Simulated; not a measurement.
**Li3Sb: rattling a relaxed structure**

The cell was relaxed from a distorted copy of a database structure.

Level of theory: DFT PBE, scalar-relativistic, plane waves, PAW. Settings: cutoff 420 eV, Γ-centred mesh 8×8×8 on the computed 4-atom cell, Gaussian smearing of 0.02 eV; no spin polarisation.

The cell below (4 atoms, space group Fm-3m (No. 225)) is relaxed within its symmetry.

```
CELL_PARAMETERS angstrom
0.00000 3.27618 3.27618
3.27618 0.00000 3.27618
3.27618 3.27618 0.00000
ATOMIC_POSITIONS crystal
Li 0.25000 0.25000 0.25000
Li 0.75000 0.75000 0.75000
Li 0.50000 0.50000 0.50000
Sb 0.00000 0.00000 0.00000
```

For the test a repeat of it with 8 atoms (edges 4.63, 4.63, 8.02 Å) was strained at random (σ = 1.5 % a component), the atoms were moved at random (σ = 0.15 Å), and all was relaxed again on a coarse 4×4×4 mesh (in the run’s order of axes) with 0.10 eV smearing, with no symmetry imposed.

These runs have no spin–orbit coupling, which can matter for Sb.

Question: Is the structure stable against such a distortion?

Answer: It returns, within 1 meV/atom of the unmoved cell on that mesh and with the same symmetry when read at 0.1 Å (P1 at 0.01 Å, so small strains and shifts remain). No instability shows in this cell; modes of other wave vectors, which need another repeat, aren't tested.

Wall-clock times, where recorded: PBE single point (8 atoms), 4 s; PBE cell relaxation (2 runs, 4 to 8 atoms), 7.3 to 68 s each. They ran on one thread of Arm Neoverse V1. Launch command: `dft run input.yaml --threads 1 --pin off --max-ram 2048MiB --backend cpu --events-out ev --progress --plain --runs-dir out`. This isn't a like-for-like benchmark. The hosts were shared, so the times are rough. The program was a development build.
